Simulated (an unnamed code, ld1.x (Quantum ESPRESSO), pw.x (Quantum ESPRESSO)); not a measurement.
# Equation-of-state test of one TM potential (Br (Z = 35))

bromine (Br), norm-conserving Troullier–Martins (Kleinman–Bylander form), made with ld1.x (Quantum ESPRESSO) 7.5 (LDA (PW92), scalar-relativistic). Core [Ar] 3d10, reference 4s1.75 4p5.25. Waves: 4s (bound): rc 1.30 bohr; 4p (bound): rc 1.40 bohr; 4d channel at -0.05 Ry: rc 1.15 bohr. Local part: the d channel. Core correction: a·sin(br)/r model core inside 0.80 bohr.

Crystal test: sc Br in pw.x 7.5, no spin, 11³ k-points, Fermi–Dirac smearing 0.01 Ry, cutoffs 120/480 Ry. The reference is all-electron LAPW (unnamed code) with the same functional, mesh and smearing; V0 and B0 come from Birch–Murnaghan fits to the pressures at five volumes. Errors are pseudo minus all-electron; Δ is the rms difference of the E(V) curves that follow from these fits, minima aligned, over ±6 % about the mean V0. Mesh and smearing are coarse, so the numbers serve the comparison and aren't converged zero-temperature values; the lattice is a test structure that the element need not adopt.

```
V (Å³/atom)  P all-electron (GPa)  P pseudo (GPa)
     25.391                  2.55        -7198.28
     26.059                  1.17        -7016.40
     26.727                 -0.01        -6838.31
     27.395                 -1.02        -6668.78
     28.063                 -1.88        -6510.54
```

All-electron: a0 = 2.990 Å (V0 = 26.72 Å³/atom), B0 = 43.7 GPa.

Pseudopotential: converged, but broken (pressure over 100 GPa off). The pressure does not cross zero within the volumes sampled, so no fit is given. The pseudo pressure rises with volume over the whole range, a mechanical instability. Note: ghost states, extra bound levels that the all-electron valence spectrum of the same l lacks: s at -1626.7 eV, p at -768.8 eV. A true bound ghost makes a file unfit for plane-wave use. The logarithmic derivative shows an extra or strongly shifted pseudo pole above the reference energy (d near 0.69 Ry). A pressure error of this size marks a broken potential; the numbers have no physical meaning.

Problem. At the middle volume, how do free energy and pressure move when the wave cutoff is lowered (ecutrho kept at four times it)?

Solution.

| cutoff (Ry) | shift of F (meV/atom) | shift of P (GPa) |
| --- | --- | --- |
| 54 | +2451787.7 | +868.60 |
| 72 | +1457817.8 | -10027.87 |
| 96 | +471518.6 | -3574.97 |

Input at the middle volume:

```
&control
  calculation='scf', prefix='x', pseudo_dir='./', outdir='./tmp', tstress=.true., disk_io='none'
/
&system
  ibrav=0, nat=1, ntyp=1, ecutwfc=120, ecutrho=480, nbnd=11,
  occupations='smearing', smearing='fd', degauss=0.01
/
&electrons
  conv_thr=1e-09, mixing_beta=0.4, electron_maxstep=70
/
ATOMIC_SPECIES
Br 1.0 Br.UPF
CELL_PARAMETERS angstrom
  2.98985462 0.00000000 0.00000000
  0.00000000 2.98985462 0.00000000
  0.00000000 0.00000000 2.98985462
ATOMIC_POSITIONS crystal
Br 0.0000 0.0000 0.0000
K_POINTS automatic
11 11 11 0 0 0
```

```bash
pw.x < Br.scf.in > Br.scf.out
```

Lines of the output:

```
Message from routine setup:
     using ibrav=0 with symmetry is DISCOURAGED, use correct ibrav instead
     lattice parameter (alat)  =       5.6500  a.u.
     unit-cell volume          =     180.3627 (a.u.)^3
     number of electrons       =         7.00
     number of Kohn-Sham states=           11
     kinetic-energy cutoff     =     120.0000  Ry
     charge density cutoff     =     480.0000  Ry
     scf convergence threshold =      1.0E-09
     Exchange-correlation= PW
     number of k points=    56  Fermi-Dirac smearing, width (Ry)=  0.0100
     iteration #  1     ecut=   120.00 Ry     beta= 0.40
     total energy              =    -456.17063374 Ry
     estimated scf accuracy    <      92.59408155 Ry
     iteration #  2     ecut=   120.00 Ry     beta= 0.40
     total energy              =    -426.02259628 Ry
     estimated scf accuracy    <      32.75216656 Ry
     iteration #  3     ecut=   120.00 Ry     beta= 0.40
     total energy              =    -426.59966106 Ry
     estimated scf accuracy    <       0.00600917 Ry
     iteration #  4     ecut=   120.00 Ry     beta= 0.40
     c_bands:  1 eigenvalues not converged
     total energy              =    -426.59135699 Ry
     estimated scf accuracy    <       0.01010337 Ry
     iteration #  5     ecut=   120.00 Ry     beta= 0.40
     total energy              =    -426.59163950 Ry
     estimated scf accuracy    <       0.00000024 Ry
     iteration #  6     ecut=   120.00 Ry     beta= 0.40
     c_bands:  1 eigenvalues not converged
     c_bands:  1 eigenvalues not converged
     c_bands:  1 eigenvalues not converged
     total energy              =    -426.59163941 Ry
     estimated scf accuracy    <       0.00000097 Ry
     iteration #  7     ecut=   120.00 Ry     beta= 0.40
     total energy              =    -426.59163941 Ry
     estimated scf accuracy    <       0.00000002 Ry
     iteration #  8     ecut=   120.00 Ry     beta= 0.40
     total energy              =    -426.59163941 Ry
     estimated scf accuracy    <          8.1E-09 Ry
     iteration #  9     ecut=   120.00 Ry     beta= 0.40
     the Fermi energy is  -283.7555 ev
!    total energy              =    -426.59163941 Ry
     estimated scf accuracy    <          1.5E-11 Ry
     smearing contrib. (-TS)   =      -0.00911388 Ry
     The total energy is F=E-TS. E is the sum of the following terms:
     one-electron contribution =    -443.82359302 Ry
     hartree contribution      =     100.41086820 Ry
     xc contribution           =     -58.56317781 Ry
     ewald contribution        =     -24.60662290 Ry
     convergence has been achieved in   9 iterations
          total   stress  (Ry/bohr**3)                   (kbar)     P=   -68383.10
     Message from routine punch:
     Nothing written, as per user request (disk_io='none')
```

The run at the middle volume (56 k-points, 9 iterations) took about 14 s on one core of a shared host (Intel(R) Xeon(R) 6975P-C, 192 threads, 378 GiB, load 74).
